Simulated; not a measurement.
## AlP3: from a trial structure to a relaxed crystal

The calculation used an electronic-structure code, DFT PBE, scalar-relativistic, plane waves, PAW. Cutoff 420 eV, Γ-centred k mesh, Gaussian smearing, no spin polarisation in the final step.

AlP3 was placed on the AlF3 structure type (R-3c, No. 167), with P in place of F, at a guessed volume.

```xyz
8
Lattice="2.9251 1.6888 4.9226 -2.9251 1.6888 4.9226 0.0000 -3.3776 4.9226" Properties=species:S:1:pos:R:3 pbc="T T T"
Al    0.0000    0.0000    7.3839
Al    0.0000    0.0000    0.0000
P    -0.4241   -1.6888    6.1532
P     1.6746    0.4771    6.1532
P    -1.2505    1.2117    6.1532
P     0.4241    1.6888    8.6145
P    -1.6746   -0.4771    8.6145
P     1.2505   -1.2117    8.6145
```

Cell and atoms relax at zero pressure; the relaxation can't lower the symmetry of the start. After a coarse first stage the cell is made exact in the group found at 0.06 Å.

Energies over the elements count from the elements' standard structures at the same level, with no empirical corrections.

**Question.** Which crystal results?

**Answer.** It keeps R-3c (No. 167), but not the shape of the type it started on. Conventional cell: a = 4.912 Å, c = 21.089 Å. Al has 6 P at 2.55 Å; P has 2 P at 2.22 Å and 2 Al at 2.55 Å.

```cif
data_structure
_symmetry_space_group_name_H-M 'R-3c:H'
_symmetry_Int_Tables_number 167
_cell_length_a 4.9117
_cell_length_b 4.9117
_cell_length_c 21.0891
_cell_angle_alpha 90.000
_cell_angle_beta 90.000
_cell_angle_gamma 120.000
_cell_volume 440.61
loop_
_atom_site_label
_atom_site_type_symbol
_atom_site_symmetry_multiplicity
_atom_site_Wyckoff_symbol
_atom_site_fract_x
_atom_site_fract_y
_atom_site_fract_z
_atom_site_occupancy
Al1 Al 6 b 0.66667 0.33333 0.33333 1
P1 P 18 e 0.26064 0.00000 0.25000 1
```

**Question.** What are its volume, energy, density and gap?

**Answer.** The volume per atom is 18.36 Å³. The density is 2.71 g/cm³ and the energy over the elements is 0.08 eV/atom. The gap on the 9×9×9 mesh is 0 eV (a metal).

The final run used a 9×9×9 mesh on its 8-atom cell and 0.10 eV smearing. For metals, differences of a few meV/atom aren't resolved. A structure relaxed within its symmetry needn't be a true minimum. The steps took about 6 core-minutes in all.